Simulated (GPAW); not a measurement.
Runs of GPAW 26.7.0 on NdN. Symmetry: P-6m2, No. 187, hexagonal system. Conventional cell: a = 3.386 Å, b = 3.386 Å, c = 3.305 Å, α = 90.00°, β = 90.00°, γ = 120.00°. Around Nd (site symmetry -6m2) lie 6 N at 2.56 Å. Around N (site symmetry -6m2) lie 6 Nd at 2.56 Å. The cell comes from a database or a generator and needn't be the stable form of this composition.

```tsv
level	potentials or basis	spin	U	fixed moment (μB)	start of the occupation matrix	cycles with the matrix held	symmetry	gap on the mesh (eV)	pressure (GPa)	moment (μB)
PBE+U	GPAW PAW data sets (gpaw-data 1.2.1), pw	collinear, ferromagnetic start	Nd f U = 5 eV	-	random	13	point_group=False	none	-3.3	3.01
LDA+U	the program's PAW data sets (release 1.2.1) made for this functional, pw	collinear, random start	Nd f U = 6 eV	2.74	atoms	-	-	-	(a)	2.74
LDA+U	the program's PAW data sets (release 1.2.1) made for this functional, pw	off	Nd f U = 6 eV	-	atoms	-	-	none	-14.2	-
LDA+U	the program's PAW data sets (release 1.2.1) made for this functional, pw	collinear, ferromagnetic start	Nd f U = 6 eV	-	spherical	8	point_group=False	none	-12.3	3.01
LDA+U	the program's PAW data sets (release 1.2.1) made for this functional, pw	collinear, ferromagnetic start	Nd f U = 1.5 eV	-	atoms	-	-	none	(b)	3.00
LDA+U	the program's PAW data sets (release 1.2.1) made for this functional, pw	collinear, ferromagnetic start	Nd f U = 6 eV	-	atoms	-	-	none	-12.3	3.01
```

Alike in all rows: task single point from a typed occupation; cell as given; k mesh 6 × 6 × 6; cutoff (eV) 600; smearing gaussian 0.05 eV.

Q: Estimate the missing entries.

A: (a) -13.1; (b) -16.7.

Caveats: the cutoff is short for stress and forces, so pressures can be off by a GPa or more; one-centre terms of the f shell are cut off; the magnetic or orbital state may not be the lowest (some runs); spin-orbit coupling is left out, which moves the levels of the heavy elements (some runs); the occupation matrix was held by a function in the script for the first cycles and then freed (some runs); the end state hangs on it (some runs); the total moment is fixed, so each spin has its own Fermi level (some runs).

A k mesh can miss the band edges, and the runs leave out spin-orbit coupling on Nd.

A gap of «none» marks a metal or a gap under the smearing width.

Run times: 6 timed runs behind this (inputs of 2 atoms) needed 42 s to 27 min of wall time each (median 71 s), on one thread of Intel Xeon at 2.5 GHz (Skylake/Cascade Lake). The hosts were shared, so the times are rough.
